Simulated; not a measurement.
## Calculated gradients around a point defect for Cu2O with Na replacing Cu

Defect: Na replacing Cu, neutral cell, 24 atoms; a supercell of Cu2O (cuprite type, Pn-3m) built from a structure deposited in the COD, with the ions relaxed around the defect (PBE).

```cif
data_NaCu15O8
_symmetry_space_group_name_H-M 'R-3m:H'
_symmetry_Int_Tables_number 166
_cell_length_a 12.0491
_cell_length_b 12.0491
_cell_length_c 7.3785
_cell_angle_alpha 90.000
_cell_angle_beta 90.000
_cell_angle_gamma 120.000
loop_
_atom_site_label
_atom_site_type_symbol
_atom_site_symmetry_multiplicity
_atom_site_Wyckoff_symbol
_atom_site_fract_x
_atom_site_fract_y
_atom_site_fract_z
Na Na 3 a 0.0000 0.0000 0.0000
Cu2 Cu 9 e 0.6667 0.8333 0.3333
Cu5 Cu 18 h 0.9165 0.0835 0.3493
Cu6 Cu 18 f 0.2573 0.2573 0.0000
O17 O 6 c 0.0000 0.0000 0.7206
O18 O 18 h 0.6703 0.8352 0.0833
```

One atom of each set is listed; the run and its k-mesh use a cell of 24 atoms with edges of 7.38, 7.38, 7.38 Å.

Method: Kohn–Sham DFT, r2SCAN, plane waves and PAW, scalar-relativistic, 500 eV cutoff, Γ-centred 3×3×3 k-points, Fermi–Dirac smearing 0.01 eV.

C_Q = eQV_zz/h, which is 24.18 MHz for Q = 1 b and V_zz = 10²¹ V/m²; η = (V_xx − V_yy)/V_zz.

Moments used: Q(23Na) = 104.0 mb; Q(17O) = -25.58 mb; Q(63Cu) = -220.0 mb.

The last gradient column comes from a run on the pure host: its own cell of 6 atoms at the same lattice, r2SCAN, 8×8×8 k-points, ions relaxed with PBE. Small differences can come from the two k-meshes.

(1) List the sites by distance from the defect with their parameters.

## Answers

(1) The run is not spin-polarised.

```
site  atoms alike  distance (Å)  to the next image (Å)  V_zz (10²¹ V/m²)     η  C_Q (MHz)  V_zz (η) in the pure host
  Na            1          0.00                   7.38             -5.22  0.00      -13.1            Cu -7.84 (0.00)
 O17            2          2.06                   5.32             -7.32  0.00       4.53                       0.00
 Cu6            6          3.10                   5.17             -8.06  0.14       42.9               -7.84 (0.00)
 Cu5            6          3.11                   5.11             -8.53  0.17       45.4               -7.84 (0.00)
 O18            6          3.49                   4.67              0.79  0.60     -0.487                       0.00
 Cu2            3          4.26                   4.26             -8.03  0.19       42.7               -7.84 (0.00)
```

Against the pure host, among the host's own atoms, the gradient tensor moves most on O17 at 2.06 Å, by 7.32 along its most changed direction (V_zz from 0.00 to -7.32); on Cu2, the farthest listed (4.26 Å), it moves by 0.86.

The impurity has 2 O at 2.06 Å, angle 180°.

The defect repeats with the cell of 24 atoms, so it feels its images. Cu2 lies about as near to a second image as to the first, so V_zz and η there (zeros too) aren't those beside a lone defect. The relaxation keeps the site symmetry -3m of the start, so the impurity can't leave its site, and an angle of 180° at it is imposed, not found; a start off the site could end lower. Semilocal functionals underestimate gradients at Cu(I) with two or three neighbours, in Cu₂O by a fifth to nearly a half. With a gap of 0.8 eV on this mesh, small gradients can still move by 0.1 × 10²¹ V/m² or more as the k-mesh gets denser.

Hardware: 1 thread of Arm Neoverse V1 (aarch64; 8 cores open to the job, memory cap 3.0 GiB, no GPU), a shared host with a load of 0.3 a core. Wall time 1.8 min, CPU time 1.8 min, peak memory 1.4 GiB.
